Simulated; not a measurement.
**Ti2O3 at a changed volume: Ti-49 nuclear quadrupole resonance**

Cell: a COD entry, relaxed with PBE at fixed cell and then changed (volume scaled by 1.04, ions relaxed).

Space group R-3c:H (No. 167); a = 5.2168, c = 13.8215 Å, γ = 120.00°.

| site | Wyckoff | site symmetry | x | y | z |
| --- | --- | --- | --- | --- | --- |
| Ti | 12c | 3. | 0.0000 | 0.0000 | 0.3455 |
| O | 18e | .2 | 0.6444 | 0.6667 | 0.9167 |

One atom of each set is listed; the run and its k-mesh use a cell of 10 atoms with edges of 5.50, 5.50, 5.50 Å.

Computed with an electronic-structure code: DFT, PBE, plane waves and PAW, scalar-relativistic, collinear spin, 420 eV cutoff, Γ-centred 9×9×9 k-points, Fermi–Dirac smearing 0.05 eV. Start moments as typed (μB): 1 on each Ti, none on the rest.

Ti-49: I = 7/2, Q = 247.0 mb (year-2017 value). Static lattice, zero field.

Question: The simulated lines lie at 0.933, 1.87, 2.80 MHz. What are |C_Q|, η and |V_zz| at Ti?

Answer: For I = 7/2 and η = 0 the lines are |C_Q|/14 times 1, 2 and 3; η shifts the lowest up most. Here |C_Q| = 13.1 MHz, η = 0.00 and |V_zz| = 2.19 × 10²¹ V/m². The calculation gives V_zz negative; the lines don't show the sign. The site has 6 O at 2.05–2.09 Å.

An axis of threefold or higher order runs through Ti, so V_zz lies along it and η is zero.

The run finds no gap above 0.1 eV (a metal, or nearly one), so the gradients can move by 10 % or more with the k-mesh. Semilocal functionals can leave a metal where correlation in the d or f shell opens a gap in the real compound, and that would change the values at and beside Ti. At this changed cell the PBE pressure is -6 GPa. The start moments die out, and the run ends without spin.

The relaxation (4 steps) took 61 s of wall time (3.8 min of CPU time) and 1.2 GiB at its peak, on 4 threads of Intel Xeon Platinum 8259CL CPU @ 2.50GHz (Skylake/Cascade Lake) (x86_64; 16 cores open to the job, memory cap 8.0 GiB, no GPU), a shared host with a load of 0.4 a core.
